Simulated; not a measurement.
Start of a relaxation of Zn4Se3S:

```
CELL_PARAMETERS angstrom
3.89404 0.00000 0.00000
0.00000 3.89404 0.00000
0.00000 0.00000 11.01401
ATOMIC_POSITIONS crystal
Zn 0.50000 0.00000 0.87500
Zn 0.00000 0.50000 0.12500
Zn 0.50000 0.00000 0.37500
Zn 0.00000 0.50000 0.62500
Se 0.50000 0.50000 0.25000
Se 0.00000 0.00000 0.50000
Se 0.50000 0.50000 0.75000
S 0.00000 0.00000 0.00000
```

Method: DFT PBE, scalar-relativistic, plane waves, PAW. Cutoff 420 eV, Gaussian smearing, Γ-centred meshes. Cell and atoms relax first on a coarse mesh and then on a converged one. In between, the cell is made exact in the group found at 0.06 Å. The steps can't lower the symmetry of their start. No spin polarisation.

A guess keeps its type if space group and coordination stay and the shape of the cell changes little (axis ratios within about 15 %, angles within 6°); the volume may change.

Q: Does it keep its structure type, or change into something else?

A: It keeps its type. The symmetry stays P-4m2 (No. 115). The volume per atom grows by 8.6 %, from 20.9 to 22.7 Å³. The shortest distance goes from 2.38 Å (Zn–S and Zn–Se) to 2.39 Å (Zn–S). The ratio c/a of the conventional cell changes by a factor of 1.00. Counting neighbours within 15 % of an atom's shortest distance, the start has S 4, Se 4, Zn 4 and the end S 4, Se 4, Zn 4.

The last run used an 8×8×4 mesh (in the run's order of axes) for its 8-atom cell and Gaussian smearing of 0.02 eV. Symmetry constrained the relaxation, so the result can be a saddle point.

Wall time of the runs with 8 atoms in the input, where recorded: PBE single point, 21 s; PBE cell relaxation (2 runs), 1.7 to 6.9 min each. They ran on one thread of AMD EPYC (Zen 3). Launch command: `dft run input.yaml --threads 1 --pin off --max-ram 2560MiB --backend cpu --events-out ev --progress --plain --runs-dir out`. The times give a sense of scale, and aren't a controlled comparison. The hosts were shared with other jobs. The program was a development build.
